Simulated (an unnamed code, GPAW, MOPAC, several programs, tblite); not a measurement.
What each method gives for GaP (honeycomb monolayer)

GaP (honeycomb monolayer), relaxed with r2SCAN in the unnamed code, was computed with several methods. In-plane lattice: a = 3.869 Å, b = 3.869 Å, γ = 120.0°; thickness between the outer nuclei 0.27 Å. Ga is surrounded by 3 P at 2.25 Å; P is surrounded by 3 Ga at 2.25 Å. The cell comes from a prototype generator: it can be a known phase or a hypothetical one. Spin polarisation is off.

```
CELL_PARAMETERS angstrom
3.86905 0.00000 0.00000
-1.93452 3.35069 0.00000
0.00000 0.00000 24.60000
ATOMIC_POSITIONS crystal
Ga 0.33333 0.66667 0.32780
P 0.66667 0.33333 0.33886
```
The sheet repeats along a and b alone.

Gaps and times are for a single point on this cell. Times are rough, from shared hosts (Intel Xeon Platinum 8259CL CPU @ 2.50GHz), and each method has its own mesh and cell size. PM7 (MOPAC) and PM6 (MOPAC): levels, charges or heat of formation failed a check of plausibility, so no values are given. PM6 (MOPAC), PM7 (MOPAC), GFN1-xTB (tblite), GFN2-xTB (tblite) treat a cluster of cells at its zone centre, which samples few k points: where these miss a band edge, the gap comes out too large for that reason alone. Gaps from k meshes are read at a limited set of points (mesh, symmetry points, PBE's band edges), so each method's own least gap may be somewhat smaller. xTB and the PM methods were fitted mostly to molecules, and can miss a solid's gap by electronvolts. Minimal bases can be far off for gaps. GLLB-SC's gap includes the derivative discontinuity. d marks a direct gap, i an indirect one (no mark: not told apart), a dash a value that wasn't computed or didn't pass its checks.

```json
{"method": "PM7 (MOPAC)", "kind": "semi-empirical", "gap (eV)": "–", "atoms computed": "18", "processor time": "–"}
{"method": "PM6 (MOPAC)", "kind": "semi-empirical", "gap (eV)": "–", "atoms computed": "18", "processor time": "–"}
{"method": "GFN1-xTB (tblite)", "kind": "tight binding", "gap (eV)": "0.87", "atoms computed": "18", "processor time": "–"}
{"method": "GFN2-xTB (tblite)", "kind": "tight binding", "gap (eV)": "0.67", "atoms computed": "18", "processor time": "–"}
{"method": "light PBE (260 eV and a coarse mesh)", "kind": "light plane-wave", "gap (eV)": "1.72 i", "atoms computed": "2", "processor time": "3.6 s"}
{"method": "PBE/single zeta (GPAW)", "kind": "small basis", "gap (eV)": "1.24 i", "atoms computed": "2", "processor time": "–"}
{"method": "PBE", "kind": "semilocal", "gap (eV)": "1.69 i", "atoms computed": "2", "processor time": "12 s"}
{"method": "GLLB-SC (GPAW)", "kind": "model potential", "gap (eV)": "3.21", "atoms computed": "2", "processor time": "–"}
{"method": "r2SCAN", "kind": "semilocal", "gap (eV)": "2.19 i", "atoms computed": "2", "processor time": "31 s"}
```

Against r2SCAN (2.19 eV) and with closed or daggered gaps left aside, the nearest gap at the points sampled is that of light PBE (260 eV and a coarse mesh) (-0.47 eV) and the farthest that of GFN2-xTB (tblite) (-1.52 eV). r2SCAN is only a yardstick of convenience: semilocal gaps usually lie below measured ones, which GLLB-SC and hybrids aim to mend.
